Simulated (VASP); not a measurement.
# ZrSe2 in VASP: notebook

One slab, ZrSe2, is run at these levels: PBE+D3(BJ); tasks: single point.

Everything below comes from runs of VASP 6.6.1. Logs are shortened: lines on timing, memory, paths and dates and some standing lists are left out, and cuts for length are marked.

### 1 The structure

The cell holds a slab with vacuum, 3 atoms: a = 3.567 Å, b = 3.567 Å, c = 32.000 Å, α = 90.00°, β = 90.00°, γ = 120.00°.

The cell was built by a generator and needn't be a form met in nature.

### 2 Single point, PBE+D3(BJ)

INCAR reads:

```
SYSTEM = ZrSe2
ALGO = Fast ; DIPOL = 0.5 0.5 0.500
EDIFF = 1E-6 ; ENCUT = 520
GGA = PE ; IDIPOL = 3
ISIF = 2 ; ISMEAR = 0
IVDW = 12 ; LASPH = .TRUE.
LCHARG = .FALSE. ; LDIPOL = .TRUE.
LREAL = .FALSE. ; LWAVE = .FALSE.
NBANDS = 19 ; NELM = 60
PREC = Accurate ; SIGMA = 0.02
```

KPOINTS reads:

```
k-points
0
G
  12 12 1
  0 0 0
```

POSCAR reads:

```
ZrSe2
1.0
    3.5670000000      0.0000000000      0.0000000000
   -1.7835000000      3.0891126153      0.0000000000
    0.0000000000      0.0000000000     32.0000000000
Zr Se
1 2
Direct
    0.0000000000      0.0000000000      0.5000000000
    0.3333333333      0.6666666667      0.5519687500
    0.6666666667      0.3333333333      0.4480312500
```

Potentials or basis: VASP PAW PBE potentials, release 64 (Zr_sv, Se).

Started as:

```
$ cat potpaw_PBE.64/Zr_sv/POTCAR potpaw_PBE.64/Se/POTCAR > POTCAR
$ mpirun -np 1 vasp_std > vasp.out
```

OUTCAR:

```text
SYSTEM = ZrSe2
   EDIFF = 1E-6
   ENCUT = 520
   GGA = PE
   ISIF = 2
   ISMEAR = 0
   IVDW = 12
   LASPH = .TRUE.
   LREAL = .FALSE.
   NELM = 60
   PREC = Accurate
 IVDW          = 12

 ion  position               nearest neighbor table
   1  0.000  0.000  0.500-   2 2.65   3 2.65   3 2.65   2 2.65   3 2.65   2 2.65
   2  0.333  0.667  0.552-   1 2.65   1 2.65   1 2.65
   3  0.667  0.333  0.448-   1 2.65   1 2.65   1 2.65

  LATTYP: Found a hexagonal cell.
 ALAT       =     3.5670000000
 C/A-ratio  =     8.9711241940

  Lattice vectors:

 A1 = (   3.5670000000,   0.0000000000,   0.0000000000)
 A2 = (  -1.7835000000,   3.0891126153,   0.0000000000)
 A3 = (   0.0000000000,   0.0000000000,  32.0000000000)

Analysis of symmetry for initial positions (statically):
=====================================================================
 Subroutine PRICEL returns:
 Original cell was already a primitive cell.

 Routine SETGRP: Setting up the symmetry group for a
 hexagonal supercell.

 Subroutine GETGRP returns: Found 12 space group operations
 (whereof 12 operations were pure point group operations)
 out of a pool of 24 trial point group operations.

The static configuration has the point symmetry D_3d.

Analysis of symmetry for dynamics (positions and initial velocities):
=====================================================================
 Subroutine PRICEL returns:
 Original cell was already a primitive cell.

 Routine SETGRP: Setting up the symmetry group for a
 hexagonal supercell.

 Subroutine GETGRP returns: Found 12 space group operations
 (whereof 12 operations were pure point group operations)
 out of a pool of 24 trial point group operations.

The dynamic configuration has the point symmetry D_3d.

 Subroutine INISYM returns: Found 12 space group operations
 (whereof 12 operations are pure point group operations),
 and found     1 'primitive' translations

----------------------------------------------------------------------------------------

                                     Primitive cell

  volume of cell :     352.6037

  direct lattice vectors                    reciprocal lattice vectors
     3.567000000  0.000000000  0.000000000     0.280347631  0.161858780  0.000000000
    -1.783500000  3.089112615  0.000000000     0.000000000  0.323717561  0.000000000
     0.000000000  0.000000000 32.000000000     0.000000000  0.000000000  0.031250000

  length of vectors
[... 84 lines left out ...]
   ISIF   =      2    stress and relaxation
   ISYM   =      2    0-nonsym 1-usesym 2-fastsym
   POTIM  = 0.5000    time-step for ionic-motion
   TEBEG  =    0.0;   TEEND  =   0.0 temperature during run
   PSTRESS=    0.0 pullay stress
   NELECT =      24.0000    total number of electrons
   NUPDOWN=      -1.0000    fix difference up-down
   EMIN   =  10.00;   EMAX   =-10.00  energy-range for DOS
   EFERMI =   0.00;   METHOD = LEGACY
   ISMEAR =     0;   SIGMA  =   0.02  broadening in eV -4-tet -1-fermi 0-gaus
   EFERMI_NEDOS =   21; number of points for ismear=-14 and -15
   IALGO  =     68    algorithm
   IMIX   =      4    mixing-type and parameters
     AMIX     =   0.40;   BMIX     =  1.00
     AMIX_MAG =   1.60;   BMIX_MAG =  1.00
  volume/ion in A,a.u.               =     117.53       793.16
  Fermi-wavevector in a.u.,A,eV,Ry     =   0.668420  1.263131  6.078889  0.446786
  Thomas-Fermi vector in A             =   1.743326
   LORBIT       =      0    0 simple, 1 ext, 2 COOP (PROOUT), +10 PAW based schemes
   GGA     = PE    functional components
   LHFCALC =     F    Hartree Fock is set to
   AEXX    =    0.0000 exact exchange contribution
   IVDW    =    12    specifies the selected vdW correction
   LEPSILON=     F    determine dielectric tensor
   LRPA    =     F    only Hartree local field effects (RPA)
 non-spin polarized calculation
 RMM-DIIS sequential band-by-band and
 Gauss-broadening in eV      SIGMA  =   0.02
  energy-cutoff  :      520.00
  volume of cell :      352.60
 maximum number of plane-waves:      9575
 NGX is ok and might be reduce to    28
   NGX = 13   NGY = 13   NGZ =119

 dipolmoment           0.000000      0.000000     -0.000000 electrons x Angstroem

 number of electron      23.9999998 magnetization

 dipolmoment           0.000000      0.000000      0.000000 electrons x Angstroem

 Free energy of the ion-electron system (eV)
  ---------------------------------------------------
  ext. energy  EPLUGINS =         0.00000000
  ---------------------------------------------------
  free energy    TOTEN  =       -19.33747538 eV

  energy without entropy =      -19.33721595  energy(sigma->0) =      -19.33734567

 E-fermi :  -3.1835     XC(G=0):  -2.3244

 val. band max:       -3.1911794383   @ k =   0.5000   0.0000   0.0000
 cond. band min:      -3.1175754598   @ k =   0.4167   0.0000   0.0000
 fundamental gap:      0.0736039785
 Fermi energy:        -3.1835103852

 k-point     1 :       0.0000    0.0000    0.0000
  band No.  band energies     occupation
      1     -52.3377      2.00000
      2     -30.4525      2.00000
      3     -30.2671      2.00000
      4     -30.2671      2.00000
      5     -16.6100      2.00000
      6     -15.7092      2.00000
[... 395 lines left out ...]
      6     -15.2505      2.00000
[... 11 lines left out ...]
     18       3.9326      0.00000
     19       5.3045      0.00000

------------------------ aborting loop because EDIFF is reached ----------------------------------------

 vacuum level on the upper side and lower side of the slab       (xc-potential included)        -0.007        -0.007

 Edisp (eV)   -0.89828

 E8    (eV) :    -0.4305

  FORCE on cell =-STRESS in cart. coord.  units (eV):
  Direction    XX          YY          ZZ          XY          YZ          ZX
  --------------------------------------------------------------------------------------
  -------------------------------------------------------------------------------------
  Total       3.55451     3.55451     0.68687     0.00000    -0.00000     0.00000
  in kB      16.15117    16.15117     3.12104     0.00000    -0.00000     0.00000
  external pressure =       11.81 kB  Pullay stress =        0.00 kB

 VOLUME and BASIS-vectors are now :
 -----------------------------------------------------------------------------
  energy-cutoff  :      520.00
  volume of cell :      352.60
      direct lattice vectors                 reciprocal lattice vectors
     3.567000000  0.000000000  0.000000000     0.280347631  0.161858780  0.000000000
    -1.783500000  3.089112615  0.000000000     0.000000000  0.323717561  0.000000000
     0.000000000  0.000000000 32.000000000     0.000000000  0.000000000  0.031250000

 POSITION                                       TOTAL-FORCE (eV/Angst)
 -----------------------------------------------------------------------------------
      0.00000      0.00000     16.00000        -0.000000      0.000000      0.000000
     -0.00000      2.05941     17.66300         0.000000     -0.000000      0.210801
      1.78350      1.02970     14.33700         0.000000      0.000000     -0.210801
 -----------------------------------------------------------------------------------
    total drift:                                0.000000      0.000000      0.000000

  FREE ENERGIE OF THE ION-ELECTRON SYSTEM (eV)
  ---------------------------------------------------
  free  energy   TOTEN  =       -20.2357512253 eV

  energy  without entropy=      -20.2354917955  energy(sigma->0) =      -20.23562151

 vacuum level on the upper side and lower side of the slab         2.082         2.082
```

It took 2.7 min on 1 thread of AMD EPYC 9R14 (Zen 4), shared host; peak memory 0.48 GiB.

Results:

- Free energy: -20.2358 eV
- Largest force: 0.211 eV/Å
- Band gap on the k mesh: none (metal or under the smearing width)
- Dispersion energy per atom: -0.299 eV

Forces on the atoms (eV/Å):
```
Zr   0.000  0.000  0.000
Se   0.000  0.000  0.211
Se   0.000  0.000 -0.211
```

### 3 Single point, PBE+D3(BJ)

This run uses another cell than the first one, of 130.25 Å³/atom, 1.108 times its volume.

INCAR reads:

```
ALGO = Fast
DIPOL = 0.5 0.5 0.500
EDIFF = 1E-6
ENCUT = 520
GGA = PE
IDIPOL = 3
ISIF = 2
ISMEAR = 0
IVDW = 12
LASPH = True
LCHARG = True
LDIPOL = True
LELF = True
LREAL = False
LVACPOTAV = True
LVHAR = True
LWAVE = False
NBANDS = 19
NELM = 60
PREC = Accurate
SIGMA = 0.02
```

KPOINTS reads:

```
k-points
0
Gamma
  12 12 1
```

POSCAR reads:

```
ZrSe2
1.0
    3.7550000000      0.0000000000      0.0000000000
   -1.8775000000      3.2519253912      0.0000000000
    0.0000000000      0.0000000000     32.0000000000
Zr Se
1 2
Direct
    0.0000000000      0.0000000000      0.5000000000
    0.3333333333      0.6666666667      0.5476406250
    0.6666666667      0.3333333333      0.4523593750
```

Potentials or basis: VASP PAW PBE potentials, release 64 (Zr_sv, Se).

Started as:

```
$ cat potpaw_PBE.64/Zr_sv/POTCAR potpaw_PBE.64/Se/POTCAR > POTCAR
$ mpirun -np 1 vasp_std > vasp.out
```

OUTCAR:

```text
EDIFF = 1E-6
   ENCUT = 520
   GGA = PE
   ISIF = 2
   ISMEAR = 0
   IVDW = 12
   LASPH = True
   LREAL = False
   NELM = 60
   PREC = Accurate
 IVDW          = 12

 ion  position               nearest neighbor table
   1  0.000  0.000  0.500-   2 2.65   3 2.65   2 2.65   3 2.65   3 2.65   2 2.65
   2  0.333  0.667  0.548-   1 2.65   1 2.65   1 2.65
   3  0.667  0.333  0.452-   1 2.65   1 2.65   1 2.65

  LATTYP: Found a hexagonal cell.
 ALAT       =     3.7550000000
 C/A-ratio  =     8.5219707057

  Lattice vectors:

 A1 = (   3.7550000000,   0.0000000000,   0.0000000000)
[... 613 lines left out ...]
  --------------------------------------------------------------------------------------
  -------------------------------------------------------------------------------------
  Total       1.35050     1.35050     2.28471    -0.00000     0.00000     0.00000
  in kB       5.53738     5.53738     9.36789    -0.00000     0.00000     0.00000
  external pressure =        6.81 kB  Pullay stress =        0.00 kB

 VOLUME and BASIS-vectors are now :
 -----------------------------------------------------------------------------
  energy-cutoff  :      520.00
  volume of cell :      390.75
      direct lattice vectors                 reciprocal lattice vectors
     3.755000000  0.000000000  0.000000000     0.266311585  0.153755065  0.000000000
    -1.877500000  3.251925391  0.000000000     0.000000000  0.307510130  0.000000000
     0.000000000  0.000000000 32.000000000     0.000000000  0.000000000  0.031250000

 POSITION                                       TOTAL-FORCE (eV/Angst)
 -----------------------------------------------------------------------------------
      0.00000      0.00000     16.00000         0.000000      0.000000      0.000000
     -0.00000      2.16795     17.52450        -0.000000     -0.000000      0.753698
      1.87750      1.08398     14.47550         0.000000      0.000000     -0.753698
 -----------------------------------------------------------------------------------
    total drift:                               -0.000000     -0.000000      0.000000

  FREE ENERGIE OF THE ION-ELECTRON SYSTEM (eV)
  ---------------------------------------------------
  free  energy   TOTEN  =       -20.3509616353 eV

  energy  without entropy=      -20.3509616353  energy(sigma->0) =      -20.35096164

 vacuum level on the upper side and lower side of the slab         1.925         1.925
```

stdout:

```text
POSCAR found type information on POSCAR ZrSe
 POSCAR found :  2 types and       3 ions
 scaLAPACK will be used
 LDA part: xc-table for (Slater+PW92), standard interpolation
 POSCAR, INCAR and KPOINTS ok, starting setup
 FFT: planning ... GRIDC
 FFT: planning ... GRID_SOFT
 FFT: planning ... GRID
 WAVECAR not read
 entering main loop
WARNING in EDDRMM: call to ZHEGV failed, returncode =   6  3      9
 -----------------------------------------------------------------------------
|                                                                             |
|           W    W    AA    RRRRR   N    N  II  N    N   GGGG   !!!           |
|           W    W   A  A   R    R  NN   N  II  NN   N  G    G  !!!           |
|           W    W  A    A  R    R  N N  N  II  N N  N  G       !!!           |
|           W WW W  AAAAAA  RRRRR   N  N N  II  N  N N  G  GGG   !            |
|           WW  WW  A    A  R   R   N   NN  II  N   NN  G    G                |
|           W    W  A    A  R    R  N    N  II  N    N   GGGG   !!!           |
|                                                                             |
|     Did not find any points to average over, which means that no vacuum     |
|     field-free region was found. Please increase the size of  your cell     |
|     in the dimension of the dipole correction to obtain accurate            |
|     workfunction values.                                                    |
|                                                                             |
 -----------------------------------------------------------------------------
```

It took 2.9 min on 1 thread of AMD EPYC 9R14 (Zen 4), shared host; peak memory 0.5 GiB.

What came out:

* Free energy: -20.3510 eV
* Largest force: 0.754 eV/Å
* Band gap on the k mesh: 0.56 eV, indirect (least direct gap 1.12 eV)
* Dispersion energy per atom: -0.277 eV
* Ionisation potential of the upper face: 5.58 eV

Forces in eV/Å, atoms in the order of the input:
```
Zr   0.000  0.000  0.000
Se   0.000  0.000  0.754
Se   0.000  0.000 -0.754
```

Levels at points of the mesh, in eV from the valence-band top:
| k point | band 8 | band 9 | band 10 | band 11 | band 12 | band 13 | band 14 | band 15 | band 16 | band 17 |
| --- | --- | --- | --- | --- | --- | --- | --- | --- | --- | --- |
| (0.00, 0.00, 0.00) | -2.73 | -2.73 | -1.12 | 0.00 | 0.00 | 1.12 | 1.12 | 1.89 | 4.64 | 4.85 |
| (0.50, 0.00, 0.00) | -3.22 | -2.59 | -2.59 | -1.49 | -1.11 | 0.56 | 2.68 | 3.04 | 5.10 | 5.56 |

A hybrid or GW would open this gap; PBE tends to underestimate it.
